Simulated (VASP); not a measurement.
# SnTe in VASP: how settings move the PBE single point

The PBE single point of SnTe in the rocksalt structure, under +1.0 % biaxial strain in x and y, free along z is repeated with altered inputs. Which of them can be trusted?

Program: VASP 6.6.1. PAW datasets, plane waves. Computed at 0 K without zero-point motion; spin polarisation is off.

### Step 1. The cell

The cell comes from an earlier relaxation with r2SCAN in another program, then strained, with the atoms relaxed again.

Space group I4/mmm (No. 139), tetragonal; conventional cell a = 4.555 Å, c = 6.374 Å, 33.07 Å³ an atom. Around Sn lie 6 Te at 3.19–3.22 Å; around Te lie 6 Sn at 3.19–3.22 Å.

Structure file:

```xyz
2
Lattice="0.0000 3.2212 3.1869 3.2212 0.0000 3.1869 3.2212 3.2212 0.0000" Properties=species:S:1:pos:R:3 pbc="T T T"
Sn    0.0000    0.0000    0.0000
Te    3.2212    3.2212    3.1869
```

### Step 2. The reference run

The input, INCAR:

```
ENCUT = 520.000000
SIGMA = 0.020000
EDIFF = 1.00e-07
GGA = PE
PREC = Accurate
IBRION = -1
ISIF = 2
ISMEAR = -1
NBANDS = 17
NELM = 120
NSW = 0
LASPH = .TRUE.
LCHARG = .FALSE.
LWAVE = .FALSE.
LREAL = .FALSE.
```

The input, KPOINTS:

```
KPOINTS created by Atomic Simulation Environment
0
Gamma
8 8 8
0 0 0
```

The input, POSCAR:

```
Sn Te
 1.0000000000000000
     0.0000000000000000    3.2212236489000001    3.1868840042000000
     3.2212236489000001    0.0000000000000000    3.1868840042000000
     3.2212236489000001    3.2212236489000001    0.0000000000000000
 Sn  Te
   1   1
Cartesian
  0.0000000000000000  0.0000000000000000  0.0000000000000000
  3.2212236489000010  3.2212236489000010  3.1868840042000000
```

A file KPOINTS_OPT adds named points for the levels; it doesn't enter the self-consistent loop.

Potentials: the recommended PBE PAW datasets, 20 valence electrons.

On the command line:

```console
$ mpirun -np 1 vasp_std
```

The closing lines of the self-consistent loop in OSZICAR:

```text
DAV:  13    -0.756206930758E+01    0.72037E-06   -0.45124E-07  2367   0.420E-03    0.595E-03
DAV:  14    -0.756206918973E+01    0.11784E-06   -0.55839E-07  2387   0.659E-03    0.565E-04
DAV:  15    -0.756206918324E+01    0.64988E-08   -0.58363E-08  1169   0.122E-03
   1 F= -.75620692E+01 E0= -.75619163E+01  d E =-.305834E-03
```

It took 92 s on 1 MPI rank of Intel Xeon Platinum 8488C, shared host; peak memory 0.27 GiB.

It gives: energy (σ→0) -7.5619 eV, pressure -0.15 GPa, gap on the mesh 0.06 eV.

### Step 3. Altered input 1

INCAR: that of step 2 with these lines changed.

```diff
@@ -9,3 +9,2 @@
 NBANDS = 17
-NELM = 120
 NSW = 0
@@ -15 +14,4 @@
 LREAL = .FALSE.
+IMIX = 1
+AMIX = 0.4
+NELM = 74
```

KPOINTS is that of step 2.

POSCAR is that of step 2.

On the command line:

```console
$ mpirun -np 1 vasp_std
```

Printed to the terminal (iteration lines stand in OSZICAR):

```text
POSCAR found type information on POSCAR SnTe
 POSCAR found :  2 types and       2 ions
 LDA part: xc-table for (Slater+PW92), standard interpolation
 POSCAR, INCAR and KPOINTS ok, starting setup
 FFT: planning ... GRIDC
 FFT: planning ... GRID_SOFT
 FFT: planning ... GRID
 WAVECAR not read
 entering main loop
```

OSZICAR:

```text
N       E                     dE             d eps       ncg     rms          rms(c)
DAV:   1     0.125201982890E+03    0.12520E+03   -0.95289E+03  2021   0.133E+03
DAV:   2     0.444220984896E+01   -0.12076E+03   -0.11759E+03  2097   0.327E+02
DAV:   3    -0.727580786341E+01   -0.11718E+02   -0.11582E+02  2516   0.903E+01
DAV:   4    -0.761708336391E+01   -0.34128E+00   -0.34105E+00  2389   0.160E+01
DAV:   5    -0.763077836492E+01   -0.13695E-01   -0.13694E-01  2930   0.316E+00    0.400E+00
DAV:   6    -0.756006953546E+01    0.70709E-01   -0.16672E-01  2596   0.256E+00    0.253E+00
DAV:   7    -0.755956763050E+01    0.50190E-03   -0.32440E-02  2315   0.809E-01    0.152E+00
DAV:   8    -0.756080955854E+01   -0.12419E-02   -0.14987E-03  2628   0.235E-01    0.898E-01
DAV:   9    -0.756143384709E+01   -0.62429E-03   -0.24078E-04  2311   0.122E-01    0.538E-01
DAV:  10    -0.756175267386E+01   -0.31883E-03   -0.97389E-05  2398   0.725E-02    0.324E-01
DAV:  11    -0.756191279673E+01   -0.16012E-03   -0.42971E-05  2413   0.454E-02    0.197E-01
DAV:  12    -0.756199234891E+01   -0.79552E-04   -0.19869E-05  2386   0.292E-02    0.120E-01
DAV:  13    -0.756203161400E+01   -0.39265E-04   -0.92722E-06  2364   0.192E-02    0.738E-02
DAV:  14    -0.756205090534E+01   -0.19291E-04   -0.43844E-06  2303   0.127E-02    0.455E-02
DAV:  15    -0.756206035531E+01   -0.94500E-05   -0.20963E-06  2372   0.853E-03    0.282E-02
DAV:  16    -0.756206496957E+01   -0.46143E-05   -0.10086E-06  2307   0.573E-03    0.176E-02
DAV:  17    -0.756206721532E+01   -0.22458E-05   -0.48994E-07  2306   0.389E-03    0.110E-02
DAV:  18    -0.756206830258E+01   -0.10873E-05   -0.23906E-07  2322   0.264E-03    0.689E-03
DAV:  19    -0.756206882589E+01   -0.52332E-06   -0.11632E-07  2103   0.181E-03    0.434E-03
DAV:  20    -0.756206907354E+01   -0.24764E-06   -0.58322E-08  1767   0.129E-03    0.275E-03
DAV:  21    -0.756206919031E+01   -0.11677E-06   -0.30138E-08  1585   0.958E-04    0.175E-03
DAV:  22    -0.756206924242E+01   -0.52109E-07   -0.14525E-08  1366   0.658E-04
   1 F= -.75620692E+01 E0= -.75619163E+01  d E =-.305938E-03
```

Parts of OUTCAR:

```text
k-points           NKPTS =     59   k-points in BZ     NKDIM =     59   number of bands    NBANDS=     17

   NELECT =      20.0000    total number of electrons

   dimension x,y,z NGX =    36 NGY =   36 NGZ =   36
   dimension x,y,z NGXF=    72 NGYF=   72 NGZF=   72

  energy-cutoff  :      520.00
  volume of cell :       66.14
      direct lattice vectors                 reciprocal lattice vectors
     0.000000000  3.221223649  3.186884004    -0.155220517  0.155220517  0.156893065
     3.221223649  0.000000000  3.186884004     0.155220517 -0.155220517  0.156893065
     3.221223649  3.221223649  0.000000000     0.155220517  0.155220517 -0.156893065

 k-points in reciprocal lattice and weights: KPOINTS created by Atomic Simulation Env
   0.00000000  0.00000000  0.00000000       0.002
   0.12500000  0.00000000  0.00000000       0.016
   0.25000000  0.00000000  0.00000000       0.016
   0.37500000  0.00000000  0.00000000       0.016
   0.50000000  0.00000000  0.00000000       0.008
   0.12500000  0.12500000  0.00000000       0.004
   0.25000000  0.12500000  0.00000000       0.016
   0.37500000  0.12500000  0.00000000       0.016
[... 51 more k-points ...]

 E-fermi :   6.2941

 k-point     1 :       0.0000    0.0000    0.0000
  band No.  band energies     occupation
      1     -15.6129      2.00000
      2     -15.6101      2.00000
      3     -15.6080      2.00000
      4     -15.6063      2.00000
      5     -15.6063      2.00000
      6      -6.1243      2.00000
      7       1.3911      2.00000
      8       4.2102      2.00000
      9       4.3230      2.00000
     10       4.3230      2.00000
     11       9.4263      0.00000
     12       9.4263      0.00000
     13       9.6759      0.00000
     14      11.1055      0.00000
     15      11.1055      0.00000
     16      11.1795      0.00000
     17      13.0308      0.00000

 k-point     2 :       0.1250    0.0000    0.0000
  band No.  band energies     occupation
      1     -15.6132      2.00000
      2     -15.6098      2.00000
      3     -15.6084      2.00000
      4     -15.6058      2.00000
      5     -15.6056      2.00000
      6      -6.0038      2.00000
      7       0.8145      2.00000
      8       4.2740      2.00000
      9       4.3402      2.00000
     10       4.6791      2.00000
     11       8.8198      0.00000
     12       8.8207      0.00000
     13       9.0390      0.00000
     14      11.0720      0.00000
     15      11.4168      0.00000
     16      11.4557      0.00000
     17      13.9146      0.00000

[... the tables of k-points 3 to 59 left out ...]

  Total       -0.2260122     -0.2260122      0.2631869      0.0000000      0.0000000      0.0000000
  in kB       -5.4752559     -5.4752559      6.3758328      0.0000000      0.0000000      0.0000000
  external PRESSURE =      -1.5248930 kB  Pullay stress =       0.0000000 kB

 POSITION                                       TOTAL-FORCE (eV/Angst)
 -----------------------------------------------------------------------------------
      0.00000      0.00000      0.00000         0.000000      0.000000      0.000000
      3.22122      3.22122      3.18688         0.000000      0.000000     -0.000000
 -----------------------------------------------------------------------------------
    total drift:                               -0.000000      0.000000      0.000000

  FREE ENERGIE OF THE ION-ELECTRON SYSTEM (eV)
  ---------------------------------------------------
  free  energy   TOTEN  =        -7.5620692424 eV

  energy  without entropy=       -7.5617633041  energy(sigma->0) =       -7.56191627
```

It took 98 s on 1 MPI rank of Intel Xeon Platinum 8488C, shared host; peak memory 0.23 GiB.

Changed: IMIX = 1, AMIX = 0.4, NELM = 74. VASP runs to the end. Against the reference the energy moves by less than 0.1 meV/atom. The route differs and the result agrees.

### Step 4. Altered input 2

The input, INCAR:

```
SIGMA = 0.020000
EDIFF = 1.00e-07
GGA = PE
PREC = Accurate
IBRION = -1
ISIF = 2
ISMEAR = -1
NBANDS = 17
NSW = 0
LASPH = .TRUE.
LCHARG = .FALSE.
LWAVE = .FALSE.
LREAL = .FALSE.
ENCUT = 600
NELM = 95
```

KPOINTS is that of step 2.

POSCAR is that of step 2.

On the command line:

```console
$ mpirun -np 1 vasp_std
```

Printed to the terminal (iteration lines stand in OSZICAR):

```text
POSCAR found type information on POSCAR SnTe
 POSCAR found :  2 types and       2 ions
 LDA part: xc-table for (Slater+PW92), standard interpolation
 POSCAR, INCAR and KPOINTS ok, starting setup
 FFT: planning ... GRIDC
 FFT: planning ... GRID_SOFT
 FFT: planning ... GRID
 WAVECAR not read
 entering main loop
```

OSZICAR:

```text
N       E                     dE             d eps       ncg     rms          rms(c)
DAV:   1     0.133612551443E+03    0.13361E+03   -0.10324E+04  2011   0.146E+03
DAV:   2     0.517957805589E+01   -0.12843E+03   -0.12493E+03  2113   0.349E+02
DAV:   3    -0.725432621902E+01   -0.12434E+02   -0.12322E+02  2529   0.946E+01
DAV:   4    -0.761682183616E+01   -0.36250E+00   -0.36227E+00  2394   0.165E+01
DAV:   5    -0.763091264167E+01   -0.14091E-01   -0.14090E-01  2996   0.320E+00    0.401E+00
DAV:   6    -0.756016833786E+01    0.70744E-01   -0.16764E-01  2601   0.256E+00    0.252E+00
DAV:   7    -0.756115415767E+01   -0.98582E-03   -0.57601E-02  2393   0.110E+00    0.881E-01
DAV:   8    -0.756204586808E+01   -0.89171E-03   -0.73193E-03  2509   0.685E-01    0.163E-01
DAV:   9    -0.756211130170E+01   -0.65434E-04   -0.85124E-04  2835   0.259E-01    0.471E-02
DAV:  10    -0.756212012759E+01   -0.88259E-05   -0.13590E-04  2550   0.896E-02    0.202E-02
DAV:  11    -0.756212795664E+01   -0.78291E-05   -0.43987E-05  2498   0.466E-02    0.254E-02
DAV:  12    -0.756212759027E+01    0.36637E-06   -0.25133E-06  2334   0.844E-03    0.149E-02
DAV:  13    -0.756212689879E+01    0.69148E-06   -0.43248E-07  2399   0.420E-03    0.609E-03
DAV:  14    -0.756212676058E+01    0.13821E-06   -0.59705E-07  2388   0.676E-03    0.516E-04
DAV:  15    -0.756212674914E+01    0.11442E-07   -0.59958E-08  1176   0.120E-03
   1 F= -.75621267E+01 E0= -.75619740E+01  d E =-.305475E-03
```

Parts of OUTCAR:

```text
k-points           NKPTS =     59   k-points in BZ     NKDIM =     59   number of bands    NBANDS=     17

   NELECT =      20.0000    total number of electrons

   dimension x,y,z NGX =    36 NGY =   36 NGZ =   36
   dimension x,y,z NGXF=    72 NGYF=   72 NGZF=   72

  energy-cutoff  :      600.00
  volume of cell :       66.14
      direct lattice vectors                 reciprocal lattice vectors
     0.000000000  3.221223649  3.186884004    -0.155220517  0.155220517  0.156893065
     3.221223649  0.000000000  3.186884004     0.155220517 -0.155220517  0.156893065
     3.221223649  3.221223649  0.000000000     0.155220517  0.155220517 -0.156893065

 k-points in reciprocal lattice and weights: KPOINTS created by Atomic Simulation Env
   0.00000000  0.00000000  0.00000000       0.002
   0.12500000  0.00000000  0.00000000       0.016
   0.25000000  0.00000000  0.00000000       0.016
   0.37500000  0.00000000  0.00000000       0.016
   0.50000000  0.00000000  0.00000000       0.008
   0.12500000  0.12500000  0.00000000       0.004
   0.25000000  0.12500000  0.00000000       0.016
   0.37500000  0.12500000  0.00000000       0.016
[... 51 more k-points ...]

 E-fermi :   6.2942

 k-point     1 :       0.0000    0.0000    0.0000
  band No.  band energies     occupation
      1     -15.6129      2.00000
      2     -15.6102      2.00000
      3     -15.6081      2.00000
      4     -15.6063      2.00000
      5     -15.6063      2.00000
      6      -6.1243      2.00000
      7       1.3910      2.00000
      8       4.2102      2.00000
      9       4.3230      2.00000
     10       4.3230      2.00000
     11       9.4263      0.00000
     12       9.4263      0.00000
     13       9.6759      0.00000
     14      11.1056      0.00000
     15      11.1056      0.00000
     16      11.1795      0.00000
     17      13.0308      0.00000

 k-point     2 :       0.1250    0.0000    0.0000
  band No.  band energies     occupation
      1     -15.6133      2.00000
      2     -15.6099      2.00000
      3     -15.6084      2.00000
      4     -15.6059      2.00000
      5     -15.6056      2.00000
      6      -6.0037      2.00000
      7       0.8144      2.00000
      8       4.2741      2.00000
      9       4.3402      2.00000
     10       4.6791      2.00000
     11       8.8198      0.00000
     12       8.8207      0.00000
     13       9.0390      0.00000
     14      11.0722      0.00000
     15      11.4168      0.00000
     16      11.4558      0.00000
     17      13.9154      0.00000

[... the tables of k-points 3 to 59 left out ...]

  Total       -0.2195281     -0.2195281      0.2696911      0.0000000      0.0000000      0.0000000
  in kB       -5.3181768     -5.3181768      6.5333991      0.0000000      0.0000000      0.0000000
  external PRESSURE =      -1.3676515 kB  Pullay stress =       0.0000000 kB

 POSITION                                       TOTAL-FORCE (eV/Angst)
 -----------------------------------------------------------------------------------
      0.00000      0.00000      0.00000         0.000000     -0.000000     -0.000000
      3.22122      3.22122      3.18688        -0.000000      0.000000      0.000000
 -----------------------------------------------------------------------------------
    total drift:                               -0.000000      0.000000      0.000000

  FREE ENERGIE OF THE ION-ELECTRON SYSTEM (eV)
  ---------------------------------------------------
  free  energy   TOTEN  =        -7.5621267491 eV

  energy  without entropy=       -7.5618212743  energy(sigma->0) =       -7.56197401
```

Run time: 79 s. Hardware: 1 MPI rank of Intel Xeon Platinum 8488C, shared host; peak memory 0.26 GiB.

Changed: ENCUT = 600, NELM = 95. The run ends normally. Against the reference the energy moves by less than 0.1 meV/atom.

### Step 5. Altered input 3

INCAR: that of step 2 with these lines changed.

```diff
@@ -9,3 +9,2 @@
 NBANDS = 17
-NELM = 120
 NSW = 0
@@ -15 +14,5 @@
 LREAL = .FALSE.
+NELM = 95
+IMIX = 1
+AMIX = 2.0
+BMIX = 0.0001
```

KPOINTS is that of step 2.

POSCAR is that of step 2.

On the command line:

```console
$ mpirun -np 1 vasp_std
```

Standard output, without the iteration lines:

```text
POSCAR found type information on POSCAR SnTe
 POSCAR found :  2 types and       2 ions
 LDA part: xc-table for (Slater+PW92), standard interpolation
 POSCAR, INCAR and KPOINTS ok, starting setup
 FFT: planning ... GRIDC
 FFT: planning ... GRID_SOFT
 FFT: planning ... GRID
 WAVECAR not read
 entering main loop
 -----------------------------------------------------------------------------
|                                                                             |
|     EEEEEEE  RRRRRR   RRRRRR   OOOOOOO  RRRRRR      ###     ###     ###     |
|     E        R     R  R     R  O     O  R     R     ###     ###     ###     |
|     E        R     R  R     R  O     O  R     R     ###     ###     ###     |
|     EEEEE    RRRRRR   RRRRRR   O     O  RRRRRR       #       #       #      |
|     E        R   R    R   R    O     O  R   R                               |
|     E        R    R   R    R   O     O  R    R      ###     ###     ###     |
|     EEEEEEE  R     R  R     R  OOOOOOO  R     R     ###     ###     ###     |
|                                                                             |
|     ERROR FEXCP: supplied Exchange-correletion table                        |
|      is too small, maximal index : 3891                                     |
|                                                                             |
|       ---->  I REFUSE TO CONTINUE WITH THIS SICK JOB ... BYE!!! <----       |
|                                                                             |
 -----------------------------------------------------------------------------

1
```

OSZICAR:

```text
N       E                     dE             d eps       ncg     rms          rms(c)
DAV:   1     0.125201982890E+03    0.12520E+03   -0.95289E+03  2021   0.133E+03
DAV:   2     0.444220984896E+01   -0.12076E+03   -0.11759E+03  2097   0.327E+02
DAV:   3    -0.727580786341E+01   -0.11718E+02   -0.11582E+02  2516   0.903E+01
DAV:   4    -0.761708336391E+01   -0.34128E+00   -0.34105E+00  2389   0.160E+01
DAV:   5    -0.763077836492E+01   -0.13695E-01   -0.13694E-01  2930   0.316E+00    0.400E+00
DAV:   6    -0.887397788442E+01   -0.12432E+01   -0.78379E+00  2410   0.168E+01    0.479E+00
DAV:   7    -0.293049351553E+02   -0.20431E+02   -0.13306E+02  2925   0.736E+01    0.163E+01
DAV:   8    -0.208587402440E+03   -0.17928E+03   -0.10743E+03  2158   0.401E+02    0.481E+01
DAV:   9    -0.236706618036E+04   -0.21585E+04   -0.18606E+04  3525   0.612E+02    0.125E+03
DAV:  10    -0.135240115300E+05   -0.11157E+05   -0.10596E+05  3555   0.164E+03    0.253E+03
DAV:  11    -0.281183167677E+05   -0.14594E+05   -0.13155E+05  3812   0.144E+03    0.353E+03
DAV:  12    -0.531400194231E+05   -0.25022E+05   -0.23461E+05  3579   0.267E+03    0.490E+03
```

Wall time 62 s (1 MPI rank of Intel Xeon Platinum 8488C, shared host); peak memory 0.23 GiB.

Changed: IMIX = 1, AMIX = 2, BMIX = 0.0001. VASP stops with an error. Its message: «ERROR FEXCP: supplied Exchange-correletion table is too small, maximal index : 3891 ---->  I REFUSE TO CONTINUE WITH THIS SICK JOB ... BYE!!! <----
»

Linear mixing with AMIX above one overshoots in every step, and BMIX near zero removes the damping of long waves.

Fix: return to the default Pulay mixing.

### Step 6. Comparison

| run | changed | ending | energy change (meV/atom) | pressure (GPa) | gap on the mesh (eV; negative: overlap) | electronic steps | time | usable |
| --- | --- | --- | --- | --- | --- | --- | --- | --- |
| ref. | – | converged | 0 | -0.2 | 0.06 | 15 | 92 s | yes |
| 1 | IMIX = 1, AMIX = 0.4, NELM = 74 | converged | 0.0 | -0.2 | 0.06 | 22 | 98 s | yes |
| 2 | ENCUT = 600, NELM = 95 | converged | 0.0 | -0.1 | 0.06 | 15 | 79 s | yes |
| 3 | IMIX = 1, AMIX = 2, BMIX = 0.0001 | crashed | – | – | – | 12 | 62 s | no |

Of 3 altered inputs, 1 gave no result, 2 gave usable results.
